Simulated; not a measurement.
input.yaml

```yaml
crystal:
  lattice:
    - [14.0, 0.0, 0.0]
    - [0.0, 14.4, 0.0]
    - [0.0, 0.0, 14.8]
  atoms:
    - { symbol: I, position: [0.5, 0.5, 0.5], spin: 1.0 }
  symmetry: { detect: false, time_reversal: true }
hamiltonian:
  xc: pbesol
  pseudopotentials:
    kind: paw
    paw:
      I: "pseudopotentials/I.paw"
basis:
  ecutwfc: 420
  fft_grid_basis: typed
kpoints:
  mp_grid: { grid: [1, 1, 1], shift: [0, 0, 0] }
magnetization:
  spin_polarized: true
scf:
  occupations: { method: fermi_dirac, width: 0.01 }
```

and its output:

```
Warning: the record states the generating functional pbe (its physics header spells it `PBE`), which answers neither for hamiltonian.xc's functional nor for the pbesol family's — results may be inconsistent (PPs are generated against a specific XC)
Engine: dft, aarch64-unknown-linux-gnu
Pseudopotentials: kind: paw
Pseudopotential: I, paw, valence charge 17, recommended cutoff 420 eV (normal) 
Functional definition: PBEsol
  exchange = pbesol_x
  correlation = pbesol_c
Crystal: 1 atoms, lattice volume = 2983.680 Å³
Basis set: ecut = 420 eV, 58327 PW (Γ)
Bands: 13, of which v1, the nominal top of the filled ones, is band 9 counted from 1 (8 counted from 0)
Symmetry: 1 space group operations
k-points: 1
Non-local potential: I, projectors of the file, l = 0: 2, l = 1: 2, l = 2: 2, l = 3: 2
PAW form: soft (Blöchl's): semilocal exchange-correlation on the pseudo side does not see the compensation charge
PAW frozen core: I, regenerated for the run's functional, and the local potential with it (the file was generated under x = pbe(κ = 0.804, μ = 0.2195149727645171), c = pbe(β = 0.06672455060314922))
PAW one-centre angular grid: I, 590 points (default); XC on 64 Gauss nodes
Initial density: superposition of atomic densities (neutral atoms: chi_scale 0, normalization atom)
Starting moments: Σ|m| = 1 μB on 1 of 1 site
Initial wavefunctions: pseudopotential atomic-orbital guess
Functional: x = pbesol(κ = 0.804, μ = 0.12345679012345678), c = pbesol(β = 0.046)
iter 1 solved again at ethr=4.46e-6 eV; its pass at ethr=3.10e-3 eV (dr2=7.59e-4 eV) is discarded
SCF iter   1: F=—  HF=-7430.602173 eV  |F-HF|=—  |Δ(HF+E_count)|=         —  Δρ=4.62e-3 (↑4.62e-3 ↓4.52e-3)  dr2=1.20e-3  dr2_m=5.71e-1  M=1.000 μB ∫|m|=1.000 μB  β_m=0.30  ethr=4.46e-6  ⟨swp⟩=6.0  Hψ=294  notcnv=0
eigensolver tolerance schedule calibrated: the retry pair's looser diagonalisation under-reported the residual by θ = 0.37 (0.13/decade); ethr = c·dr2/N_el runs at the constant in force after the calibration composes with the one it found (an armed cap, an earlier calibration), c = 6.0e-2
spin=Collinear: Resta preconditioning applied to the charge; magnetization (m = ρ↑ − ρ↓) channel mixes plain (no charge-response kernel on spin).
SCF iter   2: F=—  HF=-7430.660456 eV  |F-HF|=—  |Δ(HF+E_count)|=   5.83e-2  Δρ=3.27e-3 (↑3.27e-3 ↓3.20e-3)  dr2=3.95e-4  dr2_m=2.86e-1  M=1.000 μB ∫|m|=1.000 μB  β_m=0.30  ethr=4.25e-6  ⟨swp⟩=4.5  Hψ=64  notcnv=0
spin-set hold released at iteration 2 (site moments show no strong build): the magnetisation degrees of freedom join the quasi-Newton model from the next iteration; the mixer history was kept
SCF iter   3: F=—  HF=-7430.689867 eV  |F-HF|=—  |Δ(HF+E_count)|=   2.94e-2  Δρ=2.29e-3 (↑2.29e-3 ↓2.28e-3)  dr2=4.32e-6  dr2_m=1.43e-1  M=1.000 μB ∫|m|=1.000 μB  β_m=0.06  ethr=1.41e-6  ⟨swp⟩=4.0  Hψ=63  notcnv=0
SCF iter   4: F=—  HF=-7430.700392 eV  |F-HF|=—  |Δ(HF+E_count)|=   1.05e-2  Δρ=1.84e-3 (↑1.84e-3 ↓1.84e-3)  dr2=2.76e-5  dr2_m=9.27e-2  M=1.000 μB ∫|m|=1.000 μB  β_m=0.45  ethr=1.54e-8  ⟨swp⟩=3.0  Hψ=71  notcnv=0
SCF iter   5: F=—  HF=-7430.719107 eV  |F-HF|=—  |Δ(HF+E_count)|=   1.87e-2  Δρ=3.91e-4 (↑3.65e-4 ↓3.91e-4)  dr2=2.33e-5  dr2_m=3.91e-3  M=1.000 μB ∫|m|=1.000 μB  β_m=0.68  ethr=1.54e-8  ⟨swp⟩=5.0  Hψ=90  notcnv=0
SCF iter   6: F=—  HF=-7430.719951 eV  |F-HF|=—  |Δ(HF+E_count)|=   8.44e-4  Δρ=1.87e-5 (↑3.98e-6 ↓1.87e-5)  dr2=1.47e-5  dr2_m=2.26e-6  M=1.000 μB ∫|m|=1.000 μB  β_m=0.64  ethr=1.54e-8  ⟨swp⟩=5.0  Hψ=92  notcnv=0
SCF iter   7: F=—  HF=-7430.719956 eV  |F-HF|=—  |Δ(HF+E_count)|=   5.34e-6  Δρ=6.68e-5 (↑2.99e-6 ↓6.68e-5)  dr2=1.76e-4  dr2_m=2.84e-5  M=1.000 μB ∫|m|=1.000 μB  β_m=0.39  ethr=1.54e-8  ⟨swp⟩=3.5  Hψ=51  notcnv=0  recentre
SCF iter   8: F=—  HF=-7430.719950 eV  |F-HF|=—  |Δ(HF+E_count)|=   5.70e-6  Δρ=1.56e-6 (↑1.56e-6 ↓1.36e-6)  dr2=1.12e-7  dr2_m=1.71e-8  M=1.000 μB ∫|m|=1.000 μB  β_m=0.51  ethr=1.54e-8  ⟨swp⟩=3.5  Hψ=38  notcnv=0
SCF iter   9: F=—  HF=-7430.719951 eV  |F-HF|=—  |Δ(HF+E_count)|=   1.68e-7  Δρ=1.71e-6 (↑5.88e-7 ↓1.71e-6)  dr2=1.20e-7  dr2_m=2.05e-8  M=1.000 μB ∫|m|=1.000 μB  β_m=0.49  ethr=3.56e-10  ⟨swp⟩=2.5  Hψ=56  notcnv=0
SCF iter  10: F=—  HF=-7430.719951 eV  |F-HF|=—  |Δ(HF+E_count)|=   1.97e-8  Δρ=1.69e-6 (↑4.36e-7 ↓1.69e-6)  dr2=1.17e-7  dr2_m=1.89e-8  M=1.000 μB ∫|m|=1.000 μB  β_m=0.40  ethr=3.98e-10  ⟨swp⟩=1.5  Hψ=30  notcnv=0
SCF iter  11: F=-7430.719951 eV  HF=-7430.719951 eV  |F-HF|=4.54e-9  |Δ(HF+E_count)|=   2.17e-8  Δρ=4.98e-7 (↑1.68e-7 ↓4.98e-7)  dr2=1.07e-8  dr2_m=1.63e-9  M=1.000 μB ∫|m|=1.000 μB  ethr=3.56e-10  ⟨swp⟩=1.0  Hψ=60  notcnv=0
SCF 1 converged in 11 iterations: F = -7430.719951 eV  dr2 = 1.07e-8
iteration 11: the least curvature of the free energy that was read at this close is 0.172 (0.969 in the run's own bands): not negative
smearing (spin ↓): bands 6 to 8 share 2.000 electrons (bands counted from 0; each is filled to between 0.6665 and 0.6668 of a full level; at each k-point the levels lie within 1.0e-5 eV, against a smearing width of 0.0100 eV). The entropy term TS of this state is 0.0191 eV
SCF converged after 11 iterations
Magnetization: 1.0000 μB (9.0000 up, 8.0000 down)
Absolute magnetization: 1.0017 μB (∫|ρ↑−ρ↓|, with the PAW one-centre terms)
Spin contamination: 0.0004 ħ² per cell (⟨S²⟩ above its minimum at these occupations)
Per-site moments (μB) at R_I (Å): [(1.0000001555197842, 5.775)]
Free energy (F): -7430.719951 eV
Harris-Foulkes:  -7430.719951 eV  (|F-HF|=4.54e-9)
Internal energy: -7430.700855 eV  (E = F + TS)
E sigma→0 (E₀):  -7430.710403 eV
Entropy (-TS):   -0.019095 eV (-19.095 meV/atom)
Fermi energy:    -6.608878 eV
--- Per-component energies (eV) ---
  E_band       = -569.666856
  E_kinetic    = 188.035267
  E_local      = -4390.920682  (includes V_loc(G=0)·N_el)
  E_nonlocal   = -89.765370
  E_hartree    = 2131.508849
  E_xc         = -124.988005
  E_vxc        = -125.367338  (∫ρ·V_xc dr)
  E_paw        = -4735.219855  (= ΣΔE_a)
  E_vpaw       = -414.666198  (= ΣTr[D̂ρ^β])
  E_aug_tail   = 0.000014  (compensation charges beyond the density's cutoff)
  E_ewald      = -409.763215
  E_core_change = 0.412142  (= ΣΔE_core)
  E_smearing   = -0.019095  (= −TS)
  E_closure    = 0.000000  (closes the sum)
  Σ components = -7430.719951   (vs F -7430.719951, Δ=0.00e0)
--- Band table (eV) ---
  k-point 0 ↑: bands = ["-50.0762", "-50.0762", "-50.0762", "-50.0762", "-50.0762", "-17.5672", "-7.2220", "-7.2219", "-7.2218", "-0.3823", "0.4271", "0.5770", "0.6068"]
  k-point 0 ↓: bands = ["-49.9711", "-49.9711", "-49.9711", "-49.9711", "-49.9711", "-16.9658", "-6.6158", "-6.6158", "-6.6158", "-0.2987", "0.4548", "0.6053", "0.6369"]
```

Launched by

```sh
dft run input.yaml --threads 4 --pin off --max-ram 8192MiB --backend cpu --events-out ev --progress --plain --runs-dir out
```

On 4 threads of Arm Neoverse V1 (shared host) this took about 43 s of wall time and 160 s of CPU time, with 1.6 GiB at the peak.
